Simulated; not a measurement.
Method: DFT PBE, scalar-relativistic, plane waves, PAW. All cells share a 420 eV cutoff and Γ-centred k meshes spaced at most about 0.3 Å⁻¹ (about 0.25 or finer for metals, 2π included). No spin polarisation.

Temperature and zero-point effects are left out.

**Question.** Order these relaxed structures of Cu3SbP4 by energy, lowest first, with the energy over the lowest of them.
A. Space group Amm2 (No. 38), orthorhombic, a = 3.805 Å, b = 7.691 Å, c = 10.662 Å. Cu on a site of symmetry mm2 has 4 P at 2.29–2.30 Å; around Cu on a site of symmetry m lie 4 P at 2.26–2.28 Å; Sb has 4 P at 2.50–2.54 Å; P on a site of symmetry mm2 has 2 Cu at 2.28 Å and 2 Sb at 2.54 Å; 2 more sites not described.
B. Space group P3m1 (No. 156), trigonal, a = 3.850 Å, c = 12.457 Å. Around Cu on its first site lie 5 P at 2.30–2.39 Å and 3 Cu at 2.84 Å; Cu on its second site is surrounded by 4 P at 2.28–2.40 Å and 3 Cu at 2.84 Å; Sb has 3 P at 2.63 Å; around P on its first site lie 4 Cu at 2.28–2.30 Å; 4 more sites not described.

**Answer.** A (0 meV/atom), B (25 meV/atom). Counting P atoms around Cu and Sb (those within 1.25 times the shortest such distance or 1.15 times the sum of covalent radii; a slash parts the counts of unlike sites): A has Cu 4, Sb 4; B has Cu 4/5, Sb 3. Both come from invented guesses. The lowest form computed isn't among them: it has space group P-43m (No. 215), 19.5 Å³/atom and lies 39 meV/atom below the best shown. Even the lowest of the cells shown lies +0.14 eV/atom against the elements.

The k mesh leaves some 4 meV/atom of noise in the energy of each metallic cell. Weakly bound directions are ill-defined at this level, which has no dispersion term (P3m1), and this can change margins and order among such cells. These runs have no spin–orbit coupling, which can matter for Sb. Cells relaxed within their symmetry can be saddle points. Some structure types and database cells were kept out of the candidates from the start, so a known form may be missing.
